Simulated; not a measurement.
The cell is a free-standing honeycomb monolayer of LaP; cell and atoms were relaxed with r2SCAN. In-plane lattice: a = 4.820 Å, b = 4.820 Å, γ = 120.0°; thickness between the outer nuclei 0.00 Å. La is surrounded by 3 P at 2.78 Å; P is surrounded by 3 La at 2.78 Å.

5 runs of the program on this cell differ in the functional (and in the settings that go with it). Levels are in eV from each run's valence top; v1 is the last filled band, c1 the first empty one.

Run A, mean stress 0.0 N/m (compression positive):

| point | v2 | v1 | c1 | c2 |
| --- | --- | --- | --- | --- |
| Γ | -1.64 | -0.53 | 2.08 | 3.54 |
| M | -0.97 | -0.22 | 2.81 | 3.28 |
| K | -0.97 | 0.00 | 2.20 | 2.44 |

Run B, mean stress -0.2 N/m (compression positive):

| point | v2 | v1 | c1 | c2 |
| --- | --- | --- | --- | --- |
| Γ | -1.68 | -0.44 | 2.65 | 4.27 |
| M | -0.92 | -0.20 | 3.50 | 3.90 |
| K | -0.91 | 0.00 | 2.82 | 3.07 |

Run C, mean stress -0.1 N/m (compression positive):

| point | v2 | v1 | c1 | c2 |
| --- | --- | --- | --- | --- |
| Γ | -1.49 | -0.53 | 1.20 | 2.18 |
| M | -0.96 | -0.22 | 1.87 | 2.13 |
| K | -0.95 | 0.00 | 1.49 | 1.64 |

Run D, mean stress -1.1 N/m (compression positive):

| point | v2 | v1 | c1 | c2 |
| --- | --- | --- | --- | --- |
| Γ | -1.47 | -0.51 | 1.13 | 2.07 |
| M | -0.95 | -0.20 | 1.78 | 2.03 |
| K | -0.94 | 0.00 | 1.42 | 1.55 |

Run E, mean stress 0.0 N/m (compression positive):

| point | v2 | v1 | c1 | c2 |
| --- | --- | --- | --- | --- |
| Γ | -1.57 | -0.56 | 1.58 | 2.62 |
| M | -0.98 | -0.23 | 2.19 | 2.56 |
| K | -0.98 | 0.00 | 1.71 | 1.93 |

Q: Match the runs to LDA, PBE, r2SCAN, r2SCANh, PBE0.

A: A is r2SCANh, B is PBE0, C is PBE, D is LDA, E is r2SCAN. In order of the gap: LDA 1.13, PBE 1.20, r2SCAN 1.58, r2SCANh 2.08, PBE0 2.65 eV.

No spin polarisation. The prototype was imposed, so other structures may be more stable.

Spin-orbit coupling is left out.

The stress of a hybrid is loosely converged in these runs.

Wall time of the runs with 2 atoms in the input: LDA single point, 3 s on 2 threads; PBE band structure, 5.2 s on 2 threads; r2SCAN relaxation, 5.5 s on one NVIDIA H100 GPU, with 2 threads; r2SCAN single point, 8.6 s on 2 threads; PBE relaxation, 9.5 s on one NVIDIA H100 GPU, with 2 threads; PBE0 single point, 34 s on one NVIDIA H100 GPU, with 2 threads; r2SCANh single point, 48 s on one NVIDIA H100 GPU, with 2 threads. They ran on 2 threads of AMD EPYC 7R13 (Zen 3), plus one NVIDIA H100 GPU for 4 of the runs. The times give a sense of scale, and aren't a controlled comparison. The hosts were shared, and the program was a development build.
